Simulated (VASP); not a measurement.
The system is Zr3Ge.

```
Zr Ge
1.0
     0.00000    3.44402    3.44402
     3.44402    0.00000    3.44402
     3.44402    3.44402    0.00000
Zr Ge
3 1
Direct
  0.25000 0.25000 0.25000
  0.75000 0.75000 0.75000
  0.50000 0.50000 0.50000
  0.00000 0.00000 0.00000
```

The cell was built by a generator and needn't be a form met in nature.

| Quantity | Value |
| --- | --- |
| Program | VASP 6.6.1 |
| Task | relaxation of cell and atoms |
| Functional | BLYP |
| Potentials or basis | VASP PAW PBE potentials, release 64 (Zr_sv, Ge_d) |
| Cutoff | 600 eV |
| k mesh | 5 × 5 × 5 |
| Occupations | fermi-dirac, width 0.05 eV |
| Spin | no spin polarisation |

At the start: pressure 4.8 GPa; volume 20.43 Å³/atom.

Where does the relaxation end?

Over 3 steps the energy falls by 13.8 meV/atom and the volume is 21.39 Å³/atom (+4.7 %); space group Fm-3m (No. 225, to 0.05 Å).

Step by step:
```csv
step,energy change (eV),largest force (eV/Å),pressure (GPa),volume (Å³)
1,0.0000,0.0000,4.77,81.70
2,-0.0147,0.0000,-3.54,89.10
3,-0.0552,0.0000,-0.02,85.58
```

Final structure:
```
Zr Ge
1.0
     0.00000    3.49764    3.49764
     3.49764    0.00000    3.49764
     3.49764    3.49764    0.00000
Zr Ge
3 1
Direct
  0.25000 0.25000 0.25000
  0.75000 0.75000 0.75000
  0.50000 0.50000 0.50000
  0.00000 0.00000 0.00000
```

Caveat: the PAW data sets were made with another functional, which shifts forces and pressure a little.

The BLYP cell relaxation behind this (4 atoms in its input) took 2.2 min on one MPI rank of Intel Xeon Platinum 8488C (Sapphire Rapids). Command: `mpirun -np 1 vasp_std > vasp.out`. The host was shared with other jobs.
